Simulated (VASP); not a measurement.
# ZnS: transport in the constant relaxation-time approximation

ZnS, F-43m (no. 216), 2 atoms in the cell. PBE, Boltzmann transport, constant relaxation time; PAW potentials Zn, S (PBE set).

Dense mesh (KPOINTS_ELPH): 37 × 37 × 37.

## Input

INCAR:
```
ALGO     = Normal         # electronic algorithm
EDIFF    = 1E-8           # SCF threshold, eV
EFERMI   = MIDGAP       
ELPH_FERMI_NEDOS= 5001         
ELPH_ISMEAR= -24          
ELPH_MODE= TRANSPORT    
ELPH_NBANDS= 25           
ELPH_SCATTERING_APPROX= CRTA         
ELPH_SELFEN_CARRIER_DEN= -5e19 -5e18 5e18 5e19
ELPH_SELFEN_TEMPS= 150 300 450 600
ENCUT    = 440            # plane-wave cutoff, eV
GGA      = PE             # functional
ISMEAR   = 0              # smearing method
KPAR     = 4            
LASPH    = T              # aspherical terms in the spheres
LCHARG   = F              # write CHGCAR
LREAL    = F              # projectors in reciprocal space
LWAVE    = F              # write WAVECAR
NELM     = 100            # most SCF steps
PREC     = Accurate       # precision mode
SIGMA    = 0.01           # smearing width, eV
TRANSPORT_NEDOS= 5001         
TRANSPORT_RELAXATION_TIME= 1E-14         
```

KPOINTS:
```
Automatic mesh
0
Gamma
  12 12 12
  0 0 0
```

KPOINTS_ELPH:
```
Automatic mesh
0
Gamma
  37 37 37
  0 0 0
```

POSCAR:
```
ZnS
1.0
    0.0000000000      2.7020000000      2.7020000000
    2.7020000000      0.0000000000      2.7020000000
    2.7020000000      2.7020000000      0.0000000000
Zn S
1 1
Direct
    0.7500000000      0.7500000000      0.7500000000
    0.0000000000      0.0000000000      0.0000000000
```

Commands:
```
cat potpaw_PBE.64/Zn/POTCAR potpaw_PBE.64/S/POTCAR > POTCAR
mpirun -np 4 vasp_std > vasp.out
```

## Result

- Electron mobility at 300 K (cm^2/(V s)): 114
- Hole mobility at 300 K (cm^2/(V s)): 25
- Electrons less holes for that mobility (10^18 cm^-3): 5.00
- Holes less electrons for that mobility (10^18 cm^-3): 5.00
- Seebeck coefficient under electron doping at 300 K (uV/K): -135
- Seebeck coefficient under hole doping at 300 K (uV/K): 452

Transport by carrier density, chemical potential or approximation:

| approximation | T (K) | electrons less holes (cm^-3) | conductivity (S/m) | mobility (cm^2/(V s)) | Seebeck (uV/K) |
|---|---|---|---|---|---|
| CRTA | 300 | -5.00e+19 | 1.95e+04 | 24.3 | 258.8 |
| CRTA | 300 | -5.00e+18 | 1.97e+03 | 24.6 | 452.4 |
| CRTA | 300 | 5.00e+18 | 9.16e+03 | 114 | -135.2 |
| CRTA | 300 | 5.00e+19 | 6.49e+04 | 81 | -41.0 |

Limits: Conductivity, mobility and heat conductivity scale with the typed relaxation time, here the same at all temperatures, so the change of scattering with temperature is missing; mobilities and Seebeck coefficients hold at a net 5e+18 electrons or 5e+18 holes per cm3, the lowest densities typed.

VASP 6.6.1 took 270 s on 4 cores (Intel Xeon Platinum 8259CL @ 2.50GHz (Skylake/Cascade Lake)), a shared host.
